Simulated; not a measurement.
Zone-centre phonons of GeS2 at 12.9 GPa: input and output

These are results of DFT LDA, scalar-relativistic, plane waves, PAW, not measurements.

Launched with:
```bash
dft run input.yaml --threads 1 --pin off --max-ram 1228MiB --backend cpu --events-out ev --progress --plain --runs-dir out
```

Input (bare energies are in eV):
```yaml
crystal:
  lattice:
    - [0.0, 2.9014, 2.9014]
    - [2.9014, 0.0, 2.9014]
    - [2.9014, 2.9014, 0.0]
  atoms:
    - { symbol: Ge, position: [0.0, 0.0, 0.0] }
    - { symbol: S, position: [0.25, 0.25, 0.25] }
    - { symbol: S, position: [0.75, 0.75, 0.75] }
basis:
  ecutwfc: 420
kpoints:
  mp_grid: { grid: [12, 12, 12] }
hamiltonian:
  xc: lda
scf:
  occupations: { method: fermi_dirac, width: 0.15 }
output:
  eigenvalues: true
phonons:
  method: dfpt
  eigenvectors: true
```

Results section of the output:
```
--- Phonons (Γ-DFPT): 2 representative perturbations + reference, on 163 of 1728 k-points (Σ response iterations 6) ---
  k mesh reduced under 8 symmetry operations, with k and −k counted as one. Each operation leaves every solved displacement unchanged or reverses it
  ASR residual: 8.140e-5 → 0.000e0 eV/Å²; symmetrization residual: 2.822e-7 eV/Å²
  ASR residual per site (eV/Å²): 3.65e-5 8.14e-5 8.14e-5
  Γ frequencies (cm⁻¹): 0.00 0.00 0.00 165.28 165.28 165.28 227.63 227.63 227.63
  non-analytic LO–TO correction: not included (Born effective charges unavailable; polar crystals: no LO–TO splitting at Γ)
```

The cell is the ideal cubic fluorite prototype; this isn't the usual structure of the compound. In a metal, frequencies and elastic constants depend on the k mesh and the smearing, soft modes and shear constants most. A semilocal functional can close a gap that the real compound has.

Cost: the LDA phonon run behind this needed 72 s of wall time on one thread (processor not recorded). The program was a development build.
